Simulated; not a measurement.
**Relaxing ZnSe in the wurtzite type**

First guess:

```
CELL_PARAMETERS angstrom
4.07712 0.00000 0.00000
-2.03856 3.53089 0.00000
0.00000 0.00000 6.64570
ATOMIC_POSITIONS crystal
Zn 0.33333 0.66667 0.00000
Zn 0.66667 0.33333 0.50000
Se 0.33333 0.66667 0.37600
Se 0.66667 0.33333 0.87600
```

These are results of DFT, PBE, PAW with the program's default frozen-core files, scalar-relativistic, not measurements.

Cell and atoms relax within the symmetry of the start on a 12×12×6 k mesh with 0.05 eV Fermi–Dirac smearing.

The start is built from a prototype, known or not as a phase of this compound; the cutoff is 420 eV.

**Question.** What is the pressure of the first guess?

**Answer.** -0.77 GPa.

**Question.** What does it relax to?

**Answer.** a = 4.047 Å, b = 4.047 Å, c = 6.646 Å, α = 90.00°, β = 90.00°, γ = 120.00° (conventional cell), 23.57 Å³ per atom:
Space group P6_3mc (No. 186). a = 4.047 Å, b = 4.047 Å, c = 6.646 Å, α = 90.00°, β = 90.00°, γ = 120.00°
```csv
atom,site,symmetry,x,y,z
Zn,2b,3m.,0.3333,0.6667,0.0009
Se,2b,3m.,0.3333,0.6667,0.3751
```

**Question.** How much energy does the relaxation release?

**Answer.** 1 meV/atom.

Run time: the run behind this (4 atoms in its input) needed 73 s (wall time) on one thread of Arm Neoverse V1. Command: `dft run input.yaml --threads 1 --pin off --max-ram 3072MiB --backend cpu --events-out ev --progress --plain --runs-dir out`. The host was shared with other jobs. The program was a development build.
